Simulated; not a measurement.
Computed with DFT PBE, scalar-relativistic, plane waves, PAW. Settings: cutoff 420 eV, Γ-centred meshes spaced at most about 0.3 Å⁻¹, and about 0.25 Å⁻¹ or finer for metals (2π included), Gaussian smearing. No spin polarisation.

These are static total energies at zero pressure.

Task: Order these relaxed structures of NbWS₅ by energy, lowest first, with the energy over the lowest of them.
A.

```
Nb W S
1.0
     5.99822    0.00000    0.00000
     0.00000    3.20797    0.00000
    -2.96539    0.00000   16.92019
Nb W S
2 2 10
Direct
  0.46694 0.50000 0.75084
  0.96688 0.00000 0.75067
  0.08354 0.00000 0.36081
  0.97186 0.50000 0.13807
  0.74860 0.50000 0.65821
  0.84032 0.50000 0.84317
  0.24896 0.00000 0.65831
  0.34015 0.00000 0.84328
  0.79333 0.50000 0.37476
  0.30802 0.50000 0.44306
  0.23373 0.50000 0.27344
  0.26202 0.00000 0.12408
  0.74716 0.00000 0.05587
  0.82169 0.00000 0.22544
```

B.

```
Nb W S
1.0
     3.27978    0.00000    0.00000
     0.00000   17.64277    0.00000
     0.00000    0.00000    5.32129
Nb W S
2 2 10
Cartesian
  1.6399 16.2820 1.2456
  0.0000 1.3608 3.9063
  1.6399 8.8215 2.7741
  0.0000 8.8213 0.1135
  1.6399 7.2469 0.9776
  1.6399 10.3958 0.9775
  0.0000 7.2469 3.6381
  0.0000 10.3959 3.6383
  0.0000 14.6593 0.2121
  0.0000 14.6598 2.2794
  0.0000 0.5412 1.2473
  1.6399 2.9829 4.9401
  1.6399 2.9835 2.8728
  1.6399 17.1016 3.9079
```

C.

```
Nb W S
1.0
     6.83733    0.00000    0.00000
     0.00000    4.56795    0.00000
    -0.35593    0.00000   14.16090
Nb W S
2 2 10
Direct
  0.07130 0.75000 0.08139
  0.92870 0.25000 0.91861
  0.09707 0.75000 0.39685
  0.90293 0.25000 0.60315
  0.95607 0.75000 0.25535
  0.40577 0.75000 0.38613
  0.38109 0.75000 0.10715
  0.94103 0.25000 0.09169
  0.02378 0.25000 0.44071
  0.04393 0.25000 0.74465
  0.61891 0.25000 0.89285
  0.59423 0.25000 0.61387
  0.05897 0.75000 0.90831
  0.97622 0.75000 0.55929
```

Result: B (0 meV/atom), A (138 meV/atom), C (276 meV/atom). Forms: B Pmn2_1; A Pm; C P2_1/m. Counting S atoms around Nb and W (those within 1.25 times the shortest such distance or 1.15 times the sum of covalent radii, 1.27 where that leaves under three; a plus sign parts nearer from farther groups): B has Nb 6+2, W 6; A has Nb 6, W 7; C has Nb 1+4, W 2+3. B holds S–S pairs (shortest 2.07 Å) (bonds between like non-metal atoms; other contacts aren't counted). All come from invented guesses.

Weakly bound directions are ill-defined at this level, which has no dispersion term (Pmn2_1, Pm, P2_1/m), and this can change margins and order among such cells. These runs have no spin–orbit coupling, which can matter for W. Cells relaxed within their symmetry can be saddle points. Some candidate types were left out of the draw beforehand, so a known form may be missing.
